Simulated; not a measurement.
**Relaxing YIr₂**

Computed with an electronic-structure code, DFT PBE, scalar-relativistic, plane waves, PAW. Cutoff 420 eV, Γ-centred k mesh, Gaussian smearing, no spin polarisation in the final step.

YIr₂ was placed on the Cu2Sb structure type (P4/nmm, No. 129), with Y in place of Sb, Ir in place of Cu, at a guessed volume.

```
CELL_PARAMETERS angstrom
4.06542 0.00000 0.00000
0.00000 4.06542 0.00000
0.00000 0.00000 6.20303
ATOMIC_POSITIONS crystal
Y 0.00000 0.50000 0.70000
Y 0.50000 0.00000 0.30000
Ir 0.00000 0.00000 0.00000
Ir 0.50000 0.50000 0.00000
Ir 0.00000 0.50000 0.27000
Ir 0.50000 0.00000 0.73000
```

Cell and atoms relax at zero pressure; the relaxation can't lower the symmetry of the start. After a coarse first stage the cell is made exact in the group found at 0.06 Å.

Formation energies are uncorrected and refer to the elements' standard structures at the same level.

Task: Which crystal results?

Result: It keeps P4/nmm (No. 129). The result has the Cu2Sb structure. Conventional cell: a = 4.010 Å, c = 7.175 Å. Around Y lie 5 Ir at 2.92–2.95 Å and 4 Ir at 3.18 Å; Ir on Wyckoff site a (2 atoms of the primitive cell) is coordinated by 4 Ir at 2.67 Å, 4 Ir at 2.84 Å and 4 Y at 3.18 Å; Ir on Wyckoff site c (2 atoms of the primitive cell) has 4 Ir at 2.67 Å and 5 Y at 2.92–2.95 Å.

```cif
data_structure
_symmetry_space_group_name_H-M 'P4/nmm:1'
_symmetry_Int_Tables_number 129
_cell_length_a 4.0103
_cell_length_b 4.0103
_cell_length_c 7.1753
_cell_angle_alpha 90.000
_cell_angle_beta 90.000
_cell_angle_gamma 90.000
_cell_volume 115.40
loop_
_atom_site_label
_atom_site_type_symbol
_atom_site_symmetry_multiplicity
_atom_site_Wyckoff_symbol
_atom_site_fract_x
_atom_site_fract_y
_atom_site_fract_z
_atom_site_occupancy
Y1 Y 2 c 0.00000 0.50000 0.65617 1
Ir1 Ir 2 a 0.00000 0.00000 0.00000 1
Ir2 Ir 2 c 0.00000 0.50000 0.24517 1
```

Task: What are its volume, energy, density and gap?

Result: The volume per atom is 19.23 Å³ and the density is 13.62 g/cm³. The energy over the elements is -0.36 eV/atom. The gap on the 10×10×6 mesh is 0 eV (a metal).

The final run used a 10×10×6 mesh on its 6-atom cell and 0.10 eV smearing. For metals, differences of a few meV/atom aren't resolved. Spin–orbit coupling is left out. A structure relaxed within its symmetry needn't be a true minimum.

Cost: 3 runs of about 2.1 core-minutes in all, on Intel Xeon 6975P-C (Granite Rapids) (shared hosts).